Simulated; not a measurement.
**One structure, 3 elements: K3Ni, Rb3Ni, Cs3Ni**

Plane-wave DFT with scalar-relativistic PAW potentials, cutoff 420 eV, Γ-centred meshes chosen by cell and gap, Gaussian smearing with energies taken to zero width. Every cell was relaxed (cell and atoms) in a run of its own, within the symmetry of its start. Functional: PBE.

All members share space group Pm-3n and the same sites; only the element on one set of sites changes (K, Rb, Cs). Members needn't be the stable form of their composition. Energies over the elements, where given, are against the elements' standard states in the same functional (H₂, N₂, O₂ and halogens uncorrected, Hg as a solid). The first member:

Space group Pm-3n (No. 223). a = 6.882 Å, b = 6.882 Å, c = 6.882 Å, α = 90.00°, β = 90.00°, γ = 90.00°
| atom | site | symmetry | x | y | z |
| --- | --- | --- | --- | --- | --- |
| K | 6c | -4m.2 | 0.0000 | 0.5000 | 0.2500 |
| Ni | 2a | m-3. | 0.0000 | 0.0000 | 0.0000 |

| compound | V (Å³/atom) | a (Å) | energy over elements (eV/atom) |
| --- | --- | --- | --- |
| K3Ni | 40.73 | 6.882 | 0.611 |
| Cs3Ni | 55.36 | 7.623 | 0.675 |

Predict the member with Rb.

V (Å³/atom) 48.53, a (Å) 7.295, energy over elements (eV/atom) 0.665. Interpolating linearly in period between K and Cs would give 48.05 Å³/atom (1.0 % too small), with 0.643 eV/atom over the elements. Over the whole series the volume grows at each step down the group; all are metallic on the mesh; none is bound against its elements in this structure, and K comes closest.

Spin-orbit coupling is left out, which matters for the bands of heavy elements. Spin polarisation was left out, and a magnetic state may lie lower.

Run times: 7 timed runs behind this needed 4.4 s to 2.3 min of wall time each (median 17 s), on one thread of Arm Neoverse V1 or Arm Neoverse V2 (where recorded). Launch command of the longest: `dft run input.yaml --threads 1 --pin off --max-ram 2560MiB --backend cpu --events-out ev --progress --plain --runs-dir out`. Some hosts were shared, so the times are rough. The program was a development build.
